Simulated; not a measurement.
Input

```yaml
crystal:
  lattice:
    - [2.2318503322, -3.7932284539, 0.0]
    - [2.2318503322, 3.7932284539, 0.0]
    - [0.0, 0.0, 4.5346410363]
  atoms:
    - { symbol: Ga, position: [0.8442341898, 0.1557658102, 0.0855794265] }
    - { symbol: Ga, position: [0.6557658102, 0.3442341898, 0.5855794265] }
    - { symbol: Ga, position: [0.1557658102, 0.8442341898, 0.9144205735] }
    - { symbol: Ga, position: [0.3442341898, 0.6557658102, 0.4144205735] }
hamiltonian:
  xc: r2scan
  pseudopotentials:
    kind: paw_fr
    paw:
      Ga: "pseudopotentials/Ga.paw"
basis:
  ecutwfc: 500
  fft_grid_basis: typed
kpoints:
  mp_grid: { grid: [8, 8, 7], shift: [0, 0, 0] }
magnetization:
  noncollinear: true
  spin_orbit: true
scf:
  occupations: { method: fermi_dirac, width: 0.1 }
```

and its output:

```
Engine: dft, x86_64-unknown-linux-gnu
Pseudopotentials: kind: paw_fr
Pseudopotential: Ga, paw_fr, valence charge 13, recommended cutoff 500 eV (meta_gga) 
Functional definition: r2SCAN
  parameter k0 = 0.174
  parameter k1 = 0.065
  parameter a1 = 4.9479
  exchange = r2scan_x(k0 = k0, k1 = k1, a1 = a1)
  correlation = r2scan_c
non-collinear run that drives no moment, with spin-orbit: no starting moment large enough to seed its density (crystal.atoms[].spin), no starting occupations that ask for one, no magnetisation constraint and no magnetic field, so the semilocal B_xc is pinned to zero
Crystal: 4 atoms, lattice volume = 76.780 Å³
Basis set: ecut = 500 eV, 1945 PW (Γ), exchange–correlation on 144×144×144 points (64 copies of the dense FFT grid, shifted against one another)
Bands: 64, of which v1, the nominal top of the filled ones, is band 52 counted from 1 (51 counted from 0)
Symmetry: 8 space group operations + 8 with time reversal
Magnetic group: BNS 64.470 (UNI 568), of the structure as read, at distance tolerance 4.3e-5 Å
k-points: 84 of 448
Projection manifold: j_resolved (fully-relativistic pseudo-atomic orbitals)
Non-local potential: Ga, projectors of the file, l = 0: 2, l = 1: 4, l = 2: 6, l = 3: 2
PAW form: soft (Blöchl's): semilocal exchange-correlation on the pseudo side does not see the compensation charge
PAW frozen core: Ga, regenerated for the run's functional (the file was generated under x = pbe(κ = 0.804, μ = 0.2195149727645171), c = pbe(β = 0.06672455060314922))
PAW one-centre angular grid: Ga, 590 points (default); XC on 224 Gauss nodes
Initial density: superposition of atomic densities (chi_scale 0.1, normalization cell)
Initial wavefunctions: pseudopotential atomic-orbital guess
Functional: x = r2scan, c = r2scan; τ floored in thin density (d = 2e-4 eV/Å³)
iter 1 solved again at ethr=7.66e-4 eV; its pass at ethr=3.10e-3 eV (dr2=3.99e-1 eV) is discarded
SCF iter   1: F=—  HF=-15150.925443 eV  |F-HF|=—  |Δ(HF+E_count)|=         —  Δρ=2.92e-2  dr2=4.07e-1  dr2_τ=1.26e-3  dr2_m=0.00e0 (ungated)  ethr=7.66e-4  |M|=0.00e0 ∫|m|=0.00e0 μB  |m|>n=0.0e0 m-floor=0.0e0 τ_xc=0.0e0  β_m=0.30  ⟨swp⟩=1.5  Hψ=14455  notcnv=0
spin=Noncollinear: Kerker preconditioning applied to the charge; magnetization (m_x, m_y, m_z) channels mix plain (no charge-response kernel on spin).
SCF iter   2: F=—  HF=-15151.085702 eV  |F-HF|=—  |Δ(HF+E_count)|=   1.60e-1  Δρ=2.42e-2  dr2=2.72e-1  dr2_τ=8.73e-4  dr2_m=0.00e0 (ungated)  ethr=7.66e-4  |M|=0.00e0 ∫|m|=0.00e0 μB  |m|>n=0.0e0 m-floor=0.0e0 τ_xc=0.0e0  β_m=0.54  ⟨swp⟩=2.0  Hψ=3140  notcnv=0
SCF iter   3: F=—  HF=-15151.179079 eV  |F-HF|=—  |Δ(HF+E_count)|=   9.34e-2  Δρ=4.57e-3  dr2=1.72e-2  dr2_τ=5.45e-5  dr2_m=0.00e0 (ungated)  ethr=5.24e-4  |M|=0.00e0 ∫|m|=0.00e0 μB  |m|>n=0.0e0 m-floor=0.0e0 τ_xc=0.0e0  β_m=0.58  ⟨swp⟩=3.0  Hψ=5337  notcnv=0
SCF iter   4: F=—  HF=-15151.182164 eV  |F-HF|=—  |Δ(HF+E_count)|=   3.08e-3  Δρ=1.91e-3  dr2=4.09e-3  dr2_τ=4.65e-6  dr2_m=0.00e0 (ungated)  ethr=3.30e-5  |M|=0.00e0 ∫|m|=0.00e0 μB  |m|>n=0.0e0 m-floor=0.0e0 τ_xc=0.0e0  β_m=0.74  ⟨swp⟩=2.0  Hψ=4698  notcnv=0
SCF iter   5: F=—  HF=-15151.182357 eV  |F-HF|=—  |Δ(HF+E_count)|=   1.93e-4  Δρ=9.54e-4  dr2=1.22e-3  dr2_τ=1.12e-6  dr2_m=0.00e0 (ungated)  ethr=7.87e-6  |M|=0.00e0 ∫|m|=0.00e0 μB  |m|>n=0.0e0 m-floor=0.0e0 τ_xc=0.0e0  β_m=0.87  ⟨swp⟩=3.0  Hψ=4911  notcnv=0
SCF iter   6: F=—  HF=-15151.182463 eV  |F-HF|=—  |Δ(HF+E_count)|=   1.06e-4  Δρ=2.38e-4  dr2=6.13e-5  dr2_τ=7.38e-8  dr2_m=0.00e0 (ungated)  ethr=2.35e-6  |M|=0.00e0 ∫|m|=0.00e0 μB  |m|>n=0.0e0 m-floor=0.0e0 τ_xc=0.0e0  β_m=0.93  ⟨swp⟩=2.0  Hψ=3195  notcnv=0
SCF iter   7: F=—  HF=-15151.182478 eV  |F-HF|=—  |Δ(HF+E_count)|=   1.47e-5  Δρ=8.54e-5  dr2=3.16e-6  dr2_τ=7.40e-9  dr2_m=0.00e0 (ungated)  ethr=1.18e-7  |M|=0.00e0 ∫|m|=0.00e0 μB  |m|>n=0.0e0 m-floor=0.0e0 τ_xc=0.0e0  β_m=0.97  ⟨swp⟩=2.0  Hψ=4876  notcnv=0
SCF iter   8: F=-15151.182481 eV  HF=-15151.182481 eV  |F-HF|=4.61e-8  |Δ(HF+E_count)|=   2.62e-6  Δρ=1.15e-5  dr2=8.59e-8  dr2_τ=2.89e-10  dr2_m=0.00e0 (ungated)  ethr=1.92e-10  |M|=0.00e0 ∫|m|=0.00e0 μB  |m|>n=0.0e0 m-floor=0.0e0 τ_xc=0.0e0  ⟨swp⟩=1.9  Hψ=7389  notcnv=0
SCF 1 converged in 8 iterations: F = -15151.182481 eV  dr2 = 8.59e-8
SCF converged after 8 iterations
Magnetization: |M| = 0.0000 μB,  M = (+0.0000, +0.0000, +0.0000) μB
Absolute magnetization: 0.0000 μB (∫|m|)
  site 0: m = (+0.0000, +0.0000, +0.0000) μB, |m| = 0.0000 μB  (R = 1.03 Å)
  site 1: m = (+0.0000, +0.0000, +0.0000) μB, |m| = 0.0000 μB  (R = 1.03 Å)
  site 2: m = (+0.0000, +0.0000, +0.0000) μB, |m| = 0.0000 μB  (R = 1.03 Å)
  site 3: m = (+0.0000, +0.0000, +0.0000) μB, |m| = 0.0000 μB  (R = 1.03 Å)
Free energy (F): -15151.182481 eV
Harris-Foulkes:  -15151.182481 eV  (|F-HF|=4.61e-8)
Internal energy: -15151.155550 eV  (E = F + TS)
E sigma→0 (E₀):  -15151.169015 eV
Entropy (-TS):   -0.026930 eV (-6.733 meV/atom)
Fermi energy:    9.216466 eV
--- Per-component energies (eV) ---
  E_band       = -196.697320
  E_kinetic    = 459.924271
  E_local      = -7550.533811  (includes V_loc(G=0)·N_el)
  E_nonlocal   = 1699.432469
  E_hartree    = 3551.903666
  E_xc         = -250.448235
  E_vxc        = -239.910251  (∫ρ·V_xc dr)
  E_paw        = -7995.972529  (= ΣΔE_a)
  E_vpaw       = -1682.490934  (= ΣTr[D̂ρ^β])
  E_aug_tail   = -0.000185  (compensation charges beyond the density's cutoff)
  E_vtau       = 13.074821  (kinetic-family band-sum trace: ∫τ·v_τ [+ j·A + Jᵃ·Aᵃ] dr)
  E_ewald      = -5062.903993
  E_core_change = -2.557204  (= ΣΔE_core)
  E_smearing   = -0.026930  (= −TS)
  E_closure    = 0.000000  (closes the sum)
  Σ components = -15151.182481   (vs F -15151.182481, Δ=0.00e0)
```

Timing: the run behind this (4 atoms in its input) took 2.7 min on one thread (processor not recorded). The program was a development build.
